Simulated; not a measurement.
# Is this NaLi2 structure a true minimum?

Level of theory: DFT PBE, scalar-relativistic, plane waves, PAW. Plane waves to 420 eV, a k mesh through Γ of 8×8×8 on the computed 6-atom cell and Gaussian smearing (0.10 eV); no spin polarisation.

The cell below (6 atoms, Fd-3m (No. 227)) is relaxed within its symmetry. It is a trial structure, and others of NaLi2 can lie lower.

```yaml
crystal:
  lattice:
    - [0.00000, 4.29014, 4.29014]
    - [4.29014, 0.00000, 4.29014]
    - [4.29014, 4.29014, 0.00000]
  atoms:
    - { symbol: Na, position: [0.50000, 0.50000, 0.50000] }
    - { symbol: Na, position: [0.75000, 0.75000, 0.75000] }
    - { symbol: Li, position: [0.12500, 0.12500, 0.12500] }
    - { symbol: Li, position: [0.62500, 0.12500, 0.12500] }
    - { symbol: Li, position: [0.12500, 0.12500, 0.62500] }
    - { symbol: Li, position: [0.12500, 0.62500, 0.12500] }
```

For the test it was strained at random by about 1.5 %, the atoms were moved at random (σ = 0.05 Å), and all was relaxed without symmetry on a coarse k mesh with 0.1 eV smearing.

For metals, differences of a few meV/atom aren't resolved.

(1) What happens?

Answers

(1) It returns to Fd-3m (No. 227), within 1 meV/atom of the start's energy. So it is a local minimum, stable against the distortions that fit this cell and this draw; softer or longer ones aren't excluded.

Cost: 3 runs of about 1.1 core-minutes in all, on Intel Xeon 6975P-C (Granite Rapids) (shared hosts).